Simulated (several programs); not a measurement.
# Mg₂SO (ordering on zincblende) from semi-empirical methods to plane-wave DFT

Mg₂SO as one 4-atom ordering (R3m) on the zincblende lattice, relaxed with r2SCAN in the unnamed code, was computed with several methods. It is trigonal, R3m (No. 160); conventional cell a = 3.594 Å, c = 18.089 Å, 16.86 Å³ an atom. Around O lie 4 Mg at 1.96–2.15 Å; around S lie 4 Mg at 2.34–2.43 Å; around Mg lie 3 O at 2.15 Å and 1 S at 2.43 Å; around Mg lie 1 O at 1.96 Å and 3 S at 2.34 Å. (Calculated; spin-unpolarised; the phase may be known or hypothetical.)

```cif
data_structure
_symmetry_space_group_name_H-M 'R3m:H'
_symmetry_Int_Tables_number 160
_cell_length_a 3.5942
_cell_length_b 3.5942
_cell_length_c 18.0890
_cell_angle_alpha 90.000
_cell_angle_beta 90.000
_cell_angle_gamma 120.000
_cell_volume 202.38
loop_
_atom_site_label
_atom_site_type_symbol
_atom_site_symmetry_multiplicity
_atom_site_Wyckoff_symbol
_atom_site_fract_x
_atom_site_fract_y
_atom_site_fract_z
_atom_site_occupancy
O1 O 3 a 0.00000 0.00000 0.00111 1
S1 S 3 a 0.33333 0.66667 0.16928 1
Mg1 Mg 3 a 0.33333 0.66667 0.30339 1
Mg2 Mg 3 a 0.00000 0.00000 0.10956 1
```

Gaps and times are for a single point on this cell; volume and bulk modulus come from each method's own relaxation or energy curve at fixed shape, which is too stiff where a cell has free coordinates or axes. Times are rough, from shared hosts (Arm Neoverse V1; Arm Neoverse V2), and each method has its own mesh and cell size. A dagger marks a closed or tiny gap in a crystal that DFT finds insulating: a failure of the method or a wrong SCF state. A double dagger marks a value from a curve with shape and coordinates held. PM7 (MOPAC), GFN1-xTB (tblite), GFN2-xTB (tblite) treat a cluster of cells at its zone centre, which samples few k points: where these miss a band edge, the gap comes out too large for that reason alone. Gaps from k meshes are read at a limited set of points (mesh, symmetry points, PBE's band edges), so each method's own least gap may be somewhat smaller. xTB and the PM methods were fitted mostly to molecules, and can miss a solid's gap by electronvolts. Minimal bases can be far off for gaps. Times of the plane-wave ladder aren't listed, since it ran on unlike processors and cards. GLLB-SC's gap includes the derivative discontinuity. G0W0 is at finite bands, cutoff and mesh. d marks a direct gap, i an indirect one (no mark: not told apart), a dash a value that wasn't computed or didn't pass its checks.

| method | kind | gap (eV) | own volume (Å³/atom) | bulk modulus (GPa) | atoms computed | processor time |
| --- | --- | --- | --- | --- | --- | --- |
| light PBE (260 eV and a coarse mesh) | light plane-wave | 1.26 d | – | – | 4 | 1.8 s |
| GFN1-xTB (tblite) | tight binding | 0.00† | 17.06‡ | 60‡ | cluster | – |
| PBE | semilocal | 1.31 d | 17.26 | 76‡ | 4 | – |
| r2SCAN | semilocal | 1.85 d | 16.86 | 83‡ | 4 | – |
| GFN2-xTB (tblite) | tight binding | 0.00† | – | – | cluster | – |
| PBE/SZV (CP2K) | small basis | 0.00† | – | – | 4 | – |
| PBE/single zeta (GPAW) | small basis | 1.02 d | – | – | 4 | – |
| PBE/DZVP (CP2K) | small basis | 1.05 d | – | – | 4 | – |
| PM7 (MOPAC) | semi-empirical | 2.27 | – | – | cluster | – |
| GLLB-SC (GPAW) | model potential | 3.41 | – | – | 4 | – |
| G0W0@r2SCAN (140 eV screening cutoff) | many-body | 3.30 | – | – | 4 | – |
| G0W0@PBE (80 eV screening cutoff) | many-body | 2.72 | – | – | 4 | – |

Against r2SCAN (1.85 eV) and with closed or daggered gaps left aside, the nearest gap at the points sampled is that of PM7 (MOPAC) (+0.42 eV) and the farthest that of GLLB-SC (GPAW) (+1.56 eV). r2SCAN is only a yardstick of convenience: semilocal gaps usually lie below measured ones, which GLLB-SC and hybrids aim to mend.

Volumes against r2SCAN's: PBE +2.4 %.
